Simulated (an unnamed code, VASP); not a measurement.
**AlAs: VASP beside the unnamed code**

The input INCAR:

```
SYSTEM = AlAs
PREC = Accurate
ENCUT = 520
EDIFF = 1E-6
ISMEAR = -1
SIGMA = 0.02
LREAL = .False.
LASPH = .True.
NELM = 60
ALGO = Normal
ISIF = 2
LWAVE = .False.
LCHARG = .False.
GGA = PE
NBANDS = 16
```

KPOINTS

```
Automatic mesh
0
Gamma
  12 12 4
  0 0 0
```

The input POSCAR:

```
AlAs
1.0
    3.7579709011      0.0000000000      0.0000000000
   -1.8789854506      3.2544982670      0.0000000000
    0.0000000000      0.0000000000      5.9068880473
Al As
2 2
Direct
    0.0000000000      0.0000000000      0.0000000000
    0.0000000000      0.0000000000      0.5000000000
    0.3333333333      0.6666666667      0.2500000000
    0.6666666667      0.3333333333      0.7500000000
```

Input for the unnamed code:

```yaml
crystal:
  lattice:
    - [3.7579709011, 0.0, 0.0]
    - [-1.8789854506, 3.254498267, 0.0]
    - [0.0, 0.0, 5.9068880473]
  atoms:
    - { symbol: Al, position: [0.0, 0.0, 0.0] }
    - { symbol: Al, position: [0.0, 0.0, 0.5] }
    - { symbol: As, position: [0.3333333333, 0.6666666667, 0.25] }
    - { symbol: As, position: [0.6666666667, 0.3333333333, 0.75] }
kpoints:
  mp_grid: { grid: [12, 12, 4] }
  band_path:
    path:
      - [[0.0, 0.0, 0.0], [0.5, 4.166191470575e-19, 0.0], [0.3333333333333, 0.3333333333333, 0.0], [0.0, 0.0, 0.0], [0.0, 0.0, 0.5], [0.5, 4.166191470575e-19, 0.5], [0.3333333333333, 0.3333333333333, 0.5], [0.0, 0.0, 0.5]]
      - [[0.5, 4.166191470575e-19, 0.5], [0.5, 4.166191470575e-19, 0.0]]
      - [[0.3333333333333, 0.3333333333333, 0.5], [0.3333333333333, 0.3333333333333, 0.0]]
    npoints: 10
hamiltonian:
  xc: pbe
scf:
  occupations: { method: fermi_dirac, width: 0.02 }
  n_extra_bands: 5
output:
  forces: true
  stress: true
  eigenvalues: true
```

The cell was built by a generator and needn't be a form met in nature.

Alike in both runs: task single point; functional PBE; k mesh 12 × 12 × 4; occupations fermi-dirac, width 0.02 eV; no spin polarisation.

|  | VASP | unnamed code |
| --- | --- | --- |
| version | VASP 6.6.1 | unnamed code |
| potentials or method | VASP PAW PBE potentials, release 64 (Al, As) | plane waves, PAW |
| plane-wave cutoff (eV) | 520 | 420 |
| valence electrons in the cell | 16 | 36 |

|  | VASP | unnamed code | unnamed code less VASP |
| --- | --- | --- | --- |
| pressure (GPa) | 2.6 | 2.4 | -0.24 |
| largest component of the traceless stress (GPa) | 0.29 | 0.30 | +0.007 |

The two sets of potentials don't hold the same shells in valence.

Cost of the runs:

- unnamed code: 3.8 s of wall time on 2 threads (processor not recorded), started by `dft run input.yaml --threads 2 --pin off --max-ram 2211MiB --backend cpu --events-out ev --progress --plain --runs-dir out`.

Each time is that of a single run on a shared host, so it is rough. A time includes anything else that the run computed. The unnamed code was a development build. These times show the scale of the cost.
